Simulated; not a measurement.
# Ca2NCl: settings compared

input.yaml:

```yaml
crystal:
  lattice:
    - [1.852666, 3.208906, 0.0]
    - [-1.852666, 3.208906, 0.0]
    - [0.0, -2.13927, 6.637601]
  atoms:
    - { symbol: "N", position: [0.5, 0.5, 0.5] }
    - { symbol: Cl, position: [0.0, 0.0, 0.0] }
    - { symbol: Ca, position: [0.2308, 0.2308, 0.6924] }
    - { symbol: Ca, position: [0.7692, 0.7692, 0.3076] }
  symmetry: { tolerance: 0.0003 }
kpoints:
  mp_grid: { grid: [6, 6, 6], shift: [0, 0, 0] }
magnetization:
  spin_polarized: false
scf:
  occupations: { method: fermi_dirac, width: 0.0645 }
hamiltonian:
  pseudopotentials: { kind: paw }
  xc: r2scan
basis:
  ecutwfc: 500
output:
  forces: true
  stress: true
  eigenvalues: true
```

The command:

```bash
dft run input.yaml --threads 1 --pin off --max-ram 2560MiB --backend cpu --events-out ev --progress --plain --runs-dir out
```

Origin of the cell: a known structure type with other elements, at an estimated volume, so it need not be a known compound.

Output of this run (shortened):

```
Warning: crystal.lattice misses the space group found at crystal.symmetry.tolerance 3.0e-4 in a digit that the deck types, which is why this is a warning: making the lattice exact moves one o […]
Pseudopotentials: kind: paw
Pseudopotential: N, paw, valence charge 5, recommended cutoff 500 eV (meta_gga), N.paw
Pseudopotential: Cl, paw, valence charge 7, recommended cutoff 500 eV (meta_gga), Cl.paw
Pseudopotential: Ca, paw, valence charge 10, recommended cutoff 500 eV (meta_gga), Ca.paw
Functional definition: r2SCAN
  exchange = r2scan_x(k0 = k0, k1 = k1, a1 = a1)
  correlation = r2scan_c
Crystal: 4 atoms, lattice volume = 78.921 Å³
Basis set: ecut = 500 eV, 2011 PW (Γ), exchange–correlation on 120×120×216 points (64 copies of the dense FFT grid, shifted against one another)
Bands: 20, of which v1, the nominal top of the filled ones, is band 16 counted from 1 (15 counted from 0)
[… 12 lines left out …]
Initial density: superposition of atomic densities (neutral atoms: chi_scale 0, normalization atom), corrected by the library's trained network
Functional: x = r2scan, c = r2scan; τ floored in thin density (d = 2e-4 eV/Å³)
SCF iter   1: F=—  HF=-5118.811231 eV  Δρ=7.76e-3  dr2=6.32e-2  dr2_τ=6.93e-2
SCF iter   2: F=—  HF=-5118.920715 eV  Δρ=4.45e-3  dr2=7.71e-3  dr2_τ=2.41e-3
SCF iter   3: F=—  HF=-5118.919663 eV  Δρ=1.80e-3  dr2=2.28e-3  dr2_τ=2.11e-4
SCF iter   4: F=—  HF=-5118.919373 eV  Δρ=4.74e-4  dr2=1.51e-4  dr2_τ=2.13e-5
SCF iter   5: F=—  HF=-5118.919371 eV  Δρ=9.89e-5  dr2=1.07e-5  dr2_τ=7.52e-7
SCF iter   6: F=—  HF=-5118.919366 eV  Δρ=1.25e-5  dr2=9.93e-8  dr2_τ=1.31e-8
SCF iter   7: F=-5118.919366 eV  HF=-5118.919366 eV  Δρ=3.23e-6  dr2=1.30e-8  dr2_τ=8.72e-10
SCF 1 converged in 7 iterations: F = -5118.919366 eV  dr2 = 1.30e-8
SCF converged after 7 iterations
Free energy (F): -5118.919366 eV
Harris-Foulkes:  -5118.919366 eV  (|F-HF|=6.10e-9)
Internal energy: -5118.919366 eV  (E = F + TS)
E sigma→0 (E₀):  -5118.919366 eV
Fermi energy:    8.403684 eV
--- Per-component energies (eV) ---
  E_band       = -282.086518
  E_kinetic    = 847.342477
  E_local      = -1826.224627  (includes V_loc(G=0)·N_el)
  E_nonlocal   = 199.207792
  E_hartree    = 604.081305
  E_xc         = -439.072504
  E_vxc        = -609.648469  (∫ρ·V_xc dr)
  E_paw        = -2522.167847  (= ΣΔE_a)
  E_vpaw       = -136.376518  (= ΣTr[D̂ρ^β])
  E_aug_tail   = 0.000044  (compensation charges beyond the density's cutoff)
  E_vtau       = 35.448080  (kinetic-family band-sum trace: ∫τ·v_τ [+ j·A + Jᵃ·Aᵃ] dr)
  E_ewald      = -1981.478703
  E_core_change = -0.607302  (= ΣΔE_core)
  E_smearing   = -0.000000  (= −TS)
  Σ components = -5118.919366   (vs F -5118.919366, Δ=0.00e0)
--- Forces (eV/Å), atoms counted from 1 ---
  atom   1  N      0.000000     0.000000     0.000000
  atom   2  Cl    -0.000000    -0.000000     0.000000
  atom   3  Ca     0.000000    -0.000000    -0.766115
  atom   4  Ca    -0.000000     0.000000     0.766115
  max |Σ_I F_I| component: 9.25e-18 eV/Å
--- Stress (GPa, compression-positive) ---
       -3.230174      -0.000000       0.000000
       -0.000000      -3.230174      -0.000000
        0.000000      -0.000000      -3.678714
  P = ⅓ Tr σ = -3.3797 GPa (-33.797 kbar)
```

The same input was run again with these changes:

1. `kpoints.mp_grid.shift` [0, 0, 0] → [0.5, 0.5, 0.5]
2. `scf.occupations.width` 0.0645 → default; `scf.occupations.method` fermi_dirac → tetrahedron; `scf.n_extra_bands` default → 4
3. `scf.convergence.dr2_threshold` default → 1.0e-08; `kpoints.mp_grid.grid` [6, 6, 6] → [3, 3, 3]

```
 run        end  SCF iterations  P (GPa)  max force component (eV/Å)  moment (μB)  ΔE(σ→0) (meV/atom)
base  converged               7    -3.38                       0.766            –                   0
   1  converged               7    -3.38                       0.765            –               -0.06
   2  converged               7    -3.38                       0.766            –                0.00
   3  converged               7    -3.29                       0.792            –                8.66
```

Energies are compared only where functional, datasets, charge and starting cell are the same.

Not properties of the system: run 3 (too coarse or loose: `kpoints.mp_grid.grid` = [3, 3, 3]).

Run 1: the k mesh keeps only part of the crystal's symmetry.
Run 2: forces and stress under tetrahedra may miss the slope of the energy.

The base run took 10 s on 1 thread of Arm Neoverse V1, on a shared host, peak memory 0.56 GiB, from the program's own first density.
